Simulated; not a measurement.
**Migration: Be started in the widest void in zincblende BeTe, 65 atoms, charge +2**

The calculation used DFT, PBEsol, PAW, plane waves.

Command:

```sh
dft run in.yaml --threads 8 --pin off --max-ram 118750MiB --runs-dir r --events-out ev --progress --plain --backend cuda --devices 0,
```

The input less its lattice and atoms:

```yaml
crystal:
  symmetry: { detect: false }
kpoints:
  mp_grid: { grid: [1, 1, 1], shift: [0.25, 0.25, 0.25] }
hamiltonian:
  xc: pbesol
total_charge: 2
scf:
  occupations: { method: fermi_dirac, width: 0.01 }
neb:
  images: 5
  f_tol: 0.06
  max_iterations: 90
  relax_end_points: true
```

First end, relaxed:

```xyz
65
Lattice="11.2094 0.0000 0.0000 0.0000 11.2094 0.0000 0.0000 0.0000 11.2094" Properties=species:S:1:pos:R:3 pbc="T T T"
Be   11.1886   11.1886   11.1901
Be   11.2036   11.2046    5.6018
Be   11.2023    5.6011   11.2039
Be   11.2044    5.6378    5.6381
Be    5.6002   11.2038   11.2044
Be    5.6367   11.2044    5.6378
Be    5.6377    5.6381   11.2050
Be    5.6471    5.6469    5.6501
Be    2.7579    2.7586   11.1900
Be    2.7749    2.7744    5.6364
Be    2.8005    8.4120   11.1999
Be    2.7709    8.4179    5.6374
Be    8.4108    2.8013   11.2002
Be    8.4170    2.7721    5.6368
Be    8.4159    8.4168   11.1982
Be    8.4179    8.4189    5.6048
Be    2.7611   11.1907    2.7626
Be    2.7987   11.2024    8.4091
Be    2.7680    5.6399    2.7696
Be    2.7736    5.6353    8.4194
Be    8.4088   11.2017    2.8000
Be    8.4167   11.1978    8.4184
Be    8.4178    5.6357    2.7748
Be    8.4165    5.6057    8.4173
Be   11.1889    2.7600    2.7606
Be   11.2011    2.8007    8.4098
Be   11.2003    8.4112    2.8009
Be   11.1960    8.4176    8.4177
Be    5.6379    2.7711    2.7723
Be    5.6344    2.7737    8.4189
Be    5.6353    8.4185    2.7728
Be    5.6046    8.4185    8.4181
Be    4.1767    4.1909    4.1648
Te    1.3812    1.3810    1.3834
Te    1.3939    1.3954    7.0161
Te    1.3920    7.0201    1.3913
Te    1.3942    7.0225    7.0245
Te    7.0180    1.3941    1.3920
Te    7.0215    1.3948    7.0238
Te    7.0224    7.0224    1.3967
Te    7.0300    7.0316    7.0297
Te    4.1964    4.1981    1.4035
Te    4.2131    4.2139    7.0065
Te    4.2061    9.8085    1.4064
Te    4.2092    9.8128    7.0050
Te    9.8076    4.2071    1.4065
Te    9.8121    4.2106    7.0048
Te    9.8072    9.8088    1.4037
Te    9.8147    9.8161    7.0108
Te    4.1981    1.4044    4.1974
Te    4.2057    1.4057    9.8084
Te    4.2122    7.0040    4.2123
Te    4.2100    7.0054    9.8137
Te    9.8070    1.4060    4.2068
Te    9.8094    1.4037    9.8088
Te    9.8131    7.0054    4.2105
Te    9.8135    7.0103    9.8149
Te    1.4031    4.1983    4.1966
Te    1.4052    4.2070    9.8090
Te    1.4056    9.8083    4.2074
Te    1.4028    9.8099    9.8076
Te    7.0036    4.2133    4.2133
Te    7.0044    4.2106    9.8130
Te    7.0042    9.8133    4.2101
Te    7.0097    9.8154    9.8157
```

The last end differs by the jump below and was relaxed too.

Atom 33 (Be) jumps. The converged band:

| image | path length (Å) | energy (eV) | x of the mover (Å) | y (Å) | z (Å) |
| --- | --- | --- | --- | --- | --- |
| 0 | 0.00 | 0.000 | 4.177 | 4.191 | 4.165 |
| 1 | 0.50 | 0.035 | 3.901 | 3.905 | 3.898 |
| 2 | 0.99 | 0.117 | 3.624 | 3.627 | 3.623 |
| 3 | 1.49 | 0.176 | 3.344 | 3.346 | 3.344 |
| 4 | 1.82 | 0.136 | 3.153 | 3.155 | 3.153 |
| 5 | 2.16 | 0.024 | 2.962 | 2.964 | 2.962 |
| 6 | 2.50 | -0.036 | 2.795 | 2.796 | 2.796 |

Highest image (3):

```xyz
65
Lattice="11.2094 0.0000 0.0000 0.0000 11.2094 0.0000 0.0000 0.0000 11.2094" Properties=species:S:1:pos:R:3 pbc="T T T"
Be   11.1848   11.1860   11.1854
Be   11.1977   11.1988    5.5993
Be   11.1976    5.5997   11.1984
Be   11.1477    5.7288    5.7280
Be    5.5985   11.1988   11.1984
Be    5.7274   11.1492    5.7279
Be    5.7277    5.7290   11.1481
Be    5.6113    5.6124    5.6121
Be    2.7513    2.7524   11.1467
Be    2.7910    2.7920    5.6897
Be    2.7988    8.4100   11.2070
Be    2.8067    8.4205    5.6010
Be    8.4088    2.8000   11.2070
Be    8.4194    2.8079    5.6010
Be    8.4197    8.4208   11.2011
Be    8.4086    8.4100    5.6194
Be    2.7516   11.1475    2.7523
Be    2.7987   11.2073    8.4094
Be    2.7909    5.6903    2.7917
Be    2.8068    5.6015    8.4200
Be    8.4088   11.2073    2.7994
Be    8.4196   11.2017    8.4203
Be    8.4193    5.6015    2.8075
Be    8.4088    5.6200    8.4093
Be   11.1462    2.7526    2.7522
Be   11.2062    2.8000    8.4094
Be   11.2062    8.4100    2.7994
Be   11.2005    8.4208    8.4204
Be    5.6891    2.7920    2.7918
Be    5.6003    2.8080    8.4200
Be    5.6003    8.4205    2.8074
Be    5.6188    8.4100    8.4093
Be    3.3443    3.3465    3.3441
Te    1.3925    1.3936    1.3932
Te    1.3868    1.3879    7.0120
Te    1.3867    7.0123    1.3875
Te    1.4345    7.0415    7.0410
Te    7.0112    1.3879    1.3875
Te    7.0404    1.4357    7.0411
Te    7.0404    7.0416    1.4351
Te    7.0099    7.0110    7.0105
Te    4.2071    4.2079    1.3281
Te    4.2134    4.2146    7.0134
Te    4.2092    9.8027    1.3961
Te    4.2091    9.8156    7.0149
Te    9.8016    4.2104    1.3961
Te    9.8144    4.2102    7.0150
Te    9.8125    9.8136    1.4076
Te    9.8110    9.8121    7.0115
Te    4.2066    1.3292    4.2075
Te    4.2092    1.3964    9.8022
Te    4.2135    7.0139    4.2142
Te    4.2090    7.0157    9.8149
Te    9.8015    1.3964    4.2099
Te    9.8124    1.4083    9.8131
Te    9.8143    7.0157    4.2096
Te    9.8110    7.0120    9.8117
Te    1.3278    4.2077    4.2078
Te    1.3953    4.2104    9.8022
Te    1.3953    9.8027    4.2099
Te    1.4070    9.8136    9.8132
Te    7.0127    4.2146    4.2142
Te    7.0145    4.2102    9.8150
Te    7.0143    9.8156    4.2097
Te    7.0108    9.8122    9.8117
```

What are the barriers forward and back?

0.176 eV forward and 0.212 eV back, at the single k point (¼, ¼, ¼) without its symmetry partners and without charge corrections. The two differ because the ends are different sites or relaxed into different distortions; from the lower end the barrier is the larger one. The one k point singles out an axis, so the ends can be distorted along it and jumps that symmetry makes equal can differ. The highest image climbed; that it is a first-order saddle isn't proved.

Time: 37 s of wall time on one NVIDIA GB300 with 8 processor threads, on a host shared with other runs; peak host memory 2.8 GiB.
